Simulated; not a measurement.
## Structures of Re3Cl: which is lowest?

Plane-wave DFT with scalar-relativistic PAW potentials, cutoff 420 eV, Γ-centred meshes chosen by cell and gap, Gaussian smearing with energies taken to zero width. Every cell was relaxed (cell and atoms) in a run of its own, within the symmetry of its start. Functional: PBE.

Relaxed structures (starts from databases or built by putting these elements on another compound's sites):
A. Pm-3n, 8 atoms in the computed cell, a = 4.986 Å; sites (symmetry × multiplicity) Re -4m.2 × 6, Cl m-3. × 2; start: built
B. Fm-3m, 4 atoms in the computed cell, a = 6.243 Å; sites (symmetry × multiplicity) Re -43m × 8 + m-3m × 4, Cl m-3m × 4; start: built

**Question.** Rank them by energy. Could pressure change the order?

**Answer.**
| structure | group | E − E(lowest) (meV/atom) | V (Å³/atom) | gap on mesh (eV) |
| --- | --- | --- | --- | --- |
| B | Fm-3m | 0.0 | 15.21 | 0.00 |
| A | Pm-3n | 458 | 15.50 | 0.00 |

B is lowest, 458 meV/atom under A. The lowest is also the densest of these, so pressure wouldn't bring one of the others in at first order. Other structures may lie lower than all of these, and vibrations aren't counted.

Spin-orbit coupling is left out, which matters for the bands of heavy elements.

Timing: of two timed runs behind this (PBE cell relaxation; inputs of 4 to 8 atoms), the shorter took 48 s of wall time and the longer 91 s, on one thread of Intel Xeon Platinum 8259CL (Skylake/Cascade Lake). The hosts were shared, so the times are rough. The program was a development build.
